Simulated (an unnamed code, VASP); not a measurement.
# GaN (GaN (10-10), 8 units) in two plane-wave programs, part 2 of 2

One calculation is typed for both programs; each brings its own data sets. How far apart do they land? Of the first pair: The structure shown is the start of the unnamed-code relaxation below; VASP solves that cell, so the two are compared at the walk's first step.

VASP 6.6.1 and the unnamed code.

So far. Step 4 (Side by side): The forces differ by 4.7 meV/Å r.m.s., which is 0.9 % of the r.m.s. force of 0.504 eV/Å (both taken over all components). Where the cell holds vacuum, a pressure given here is an average over it and none of the material.

## Step 5: unnamed code: relaxation, PBE

This run makes the geometry at which the two programs are then compared.

The structure compared here is the end of the unnamed-code relaxation.

This is the run of step 2 again, met here at its other cell.

## Step 6: VASP: single point, PBE, relaxed atoms in a fixed cell, pair 2

The same cell, functional and mesh now go to VASP, with its own data sets.

File INCAR:

```
SYSTEM = GaN
PREC = Accurate
ENCUT = 520
EDIFF = 1E-06
NELM = 120
ISMEAR = 0
SIGMA = 0.01
LREAL = Auto
ALGO = Normal
GGA = PE
NBANDS = 168
LORBIT = 11
LWAVE = .FALSE.
LCHARG = .FALSE.
ISIF = 2
LDIPOL = .TRUE.
IDIPOL = 3
DIPOL = 0.5 0.5 0.5
LVHAR = .TRUE.
LASPH = .TRUE.
GGA_COMPAT = .FALSE.
EFERMI = MIDGAP
NELMDL = -8
KPAR = 4
```

File POSCAR:

```
GaN
1.0
    3.1900000000      0.0000000000      0.0000000000
    0.0000000000      5.1900000000      0.0000000000
    0.0000000000      0.0000000000     38.2592209459
Ga N
16 16
Direct
    0.0000000000      0.0301053493      0.2383519818
    0.5000000000      0.4942036409      0.2530681985
    0.5000000000      0.0016259755      0.3057404472
    0.0000000000      0.4954043681      0.3286114676
    0.0000000000      0.9983897585      0.3780787658
    0.5000000000      0.4971795216      0.4022703635
    0.5000000000      0.9976972786      0.4511512505
    0.0000000000      0.4975091600      0.4756050209
    0.0000000000      0.9975091600      0.5243949792
    0.5000000000      0.4976972786      0.5488487496
    0.5000000000      0.9971795215      0.5977296366
    0.0000000000      0.4983897585      0.6219212342
    0.0000000000      0.9954043682      0.6713885326
    0.5000000000      0.5016259755      0.6942595528
    0.5000000000      0.9942036409      0.7469318016
    0.0000000000      0.5301053493      0.7616480183
    0.0000000000      0.3777411568      0.2311164917
    0.5000000000      0.8711907873      0.2555512498
    0.5000000000      0.3772809644      0.3042461012
    0.0000000000      0.8748280467      0.3293043386
    0.0000000000      0.3759672903      0.3776621269
    0.5000000000      0.8755144250      0.4025326998
    0.5000000000      0.3757179279      0.4509415510
    0.0000000000      0.8756443491      0.4757900920
    0.0000000000      0.3756443491      0.5242099082
    0.5000000000      0.8757179280      0.5490584491
    0.5000000000      0.3755144250      0.5974673003
    0.0000000000      0.8759672903      0.6223378732
    0.0000000000      0.3748280467      0.6706956615
    0.5000000000      0.8772809644      0.6957538989
    0.5000000000      0.3711907873      0.7444487504
    0.0000000000      0.8777411568      0.7688835084
```

File KPOINTS:

```
Automatic mesh
0
Gamma
8 6 1
0 0 0
```

PAW data sets: Ga_d and N (PBE family, release 64).

On the command line:

```
$ mpirun -np 4 vasp_std
```

Log:

```text
[... set-up lines as in an earlier step ...]
 entering main loop
       N       E                     dE             d eps       ncg     rms          rms(c)
DAV:   1     0.476007649004E+04    0.47601E+04   -0.11982E+05  7184   0.270E+03
DAV:   2     0.114719024222E+04   -0.36129E+04   -0.34389E+04  6720   0.812E+02
DAV:   3    -0.358823559124E+02   -0.11831E+04   -0.11214E+04  8712   0.296E+02
DAV:   4    -0.210408043128E+03   -0.17453E+03   -0.17189E+03  8296   0.113E+02
[...]
DAV:  30    -0.191191911950E+03   -0.48453E-05   -0.18568E-07  4688   0.299E-03    0.387E-04
DAV:  31    -0.191191917623E+03   -0.56735E-05   -0.34263E-07  4488   0.182E-03    0.284E-04
DAV:  32    -0.191191918393E+03   -0.77024E-06   -0.73001E-08  4600   0.150E-03
   1 F= -.19119192E+03 E0= -.19119192E+03  d E =0.000000E+00
```

Parts of OUTCAR (step 6):

```text
  Total       10.7395950     11.0434672      0.1379106      0.0000000      0.0000000      0.0000000
  in kB       27.1646632     27.9332755      0.3488301      0.0000000      0.0000000      0.0000000
  external PRESSURE =      18.4822563 kB  Pullay stress =       0.0000000 kB

 POSITION                                       TOTAL-FORCE (eV/Angst)
 -----------------------------------------------------------------------------------
      0.00000      0.15625      9.11916         0.000000      0.029544     -0.010437
      1.59500      2.56492      9.68219         0.000000     -0.007861     -0.023678
      1.59500      0.00844     11.69739         0.000000      0.005786      0.010905
      0.00000      2.57115     12.57242         0.000000     -0.001296     -0.002526
      0.00000      5.18164     14.46500         0.000000      0.002035      0.002513
      1.59500      2.58036     15.39055         0.000000      0.001507     -0.000635
      1.59500      5.17805     17.26070         0.000000      0.002717      0.001283
      0.00000      2.58207     18.19628         0.000000      0.002892     -0.001705
      0.00000      5.17707     20.06294         0.000000      0.002892      0.001705
      1.59500      2.58305     20.99853         0.000000      0.002717     -0.001283
      1.59500      5.17536     22.86867         0.000000      0.001507      0.000635
      0.00000      2.58664     23.79422         0.000000      0.002035     -0.002513
      0.00000      5.16615     25.68680         0.000000     -0.001296      0.002526
      1.59500      2.60344     26.56183         0.000000      0.005786     -0.010905
[...]
-----------------------------------------------------------------------------------
    total drift:                                0.000000      0.026881     -0.000090

  FREE ENERGIE OF THE ION-ELECTRON SYSTEM (eV)
  ---------------------------------------------------
  free  energy   TOTEN  =      -191.1919183934 eV

  energy  without entropy=     -191.1919183934  energy(sigma->0) =     -191.19191839

[... 2 parts as in an earlier step ...]

[... 1 further part left out ...]
[key lines of the parts left out:]
E-fermi :   1.4873
```

## Step 7: Differences

The two programs side by side:

| quantity | unnamed code | VASP | difference |
| --- | --- | --- | --- |
| gap on the k mesh (eV) | 1.565 | 1.565 | 0.000 |

The largest component of a force difference here is 29 meV/Å. A gap on the mesh is an upper bound, since the band edges may lie between its points. Where the cell holds vacuum, a pressure given here is an average over it and none of the material.

## Step 8: What came out

- r.m.s. force difference (single point, PBE, start cell, pair 1): 0.93 % of the r.m.s. force
- difference in gap on the k mesh (single point, PBE, relaxed atoms in a fixed cell, pair 2): -1.2e-4 eV
- r.m.s. force difference (single point, PBE, relaxed atoms in a fixed cell, pair 2): 7.1 meV/Å

In words: The r.m.s. force difference is 7.1 meV/Å (single point, PBE, relaxed atoms in a fixed cell, pair 2), within the 12 meV/Å picked in this series as the mark of a large difference. How closely two codes agree says nothing of how well the functional describes the real material.

[Lines on the potential files, build, host, timing and source positions are cut from VASP's logs without a mark.]

[Logs are printed without paths, hosts, clocks, repeated set-up lines and the standing remarks that a program may print on its own settings, such as how far it seeks lower states.]

[Hosts, paths, dates, database ids (printed as entryN), source tags and the programs' standing remarks are cut or masked in the printed files.]

[VASP runs that did not converge can be left out without a line of their own.]
